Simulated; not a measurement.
Base run

Input (lattice in Å, positions in fractions of it; a bare `kind: paw` takes the build's default datasets)
```yaml
crystal:
  lattice:
    - [1.438327, -0.861883, 5.033962]
    - [0.032313, 1.732317, 5.025676]
    - [-1.445293, -0.903215, 5.028847]
  atoms:
    - { symbol: Co, position: [0.072842, 0.308959, 0.896561], spin: 4.0 }
    - { symbol: Li, position: [0.511054, 0.863918, 1.403896] }
    - { symbol: O, position: [0.275758, 0.658668, 1.087056] }
    - { symbol: O, position: [-0.265973, 0.128272, 0.61674] }
kpoints:
  mp_grid: { grid: [3, 3, 3] }
hamiltonian:
  xc: pbe
  pseudopotentials: { kind: paw }
  hubbard: { sites: [{ species: Co, l: d, u_eff: 4.0 }] }
scf:
  occupations: { method: fermi_dirac, width: 0.15 }
output:
  forces: true
  stress: true
  eigenvalues: true
magnetization:
  spin_polarized: true
```

These are results of PBE+U, plane waves, PAW datasets (generated soft set 1) in a development build, not measurements.

The cutoff used is 420 eV.

The stress includes the program's correction for the finite plane-wave basis.

The base run takes the build's default projectors for U.

It gives a pressure of 0.06 GPa and an rms force of 1.884 eV/Å.

(1) What changes with orthogonalised all-electron atomic projectors for U?

(2) What changes with atomic projectors for U?

Results:

(1) The pressure drops by 0.01 GPa, the forces move by 1.7 meV/Å (rms).

(2) The pressure falls by 0.38 GPa, the forces move by 61.2 meV/Å (rms).

The k-mesh is coarse, so these values belong to this mesh and can lie far from the converged ones. The cell is a model and need not be the structure known for this compound. With open shells the self-consistent state may not be the lowest one.
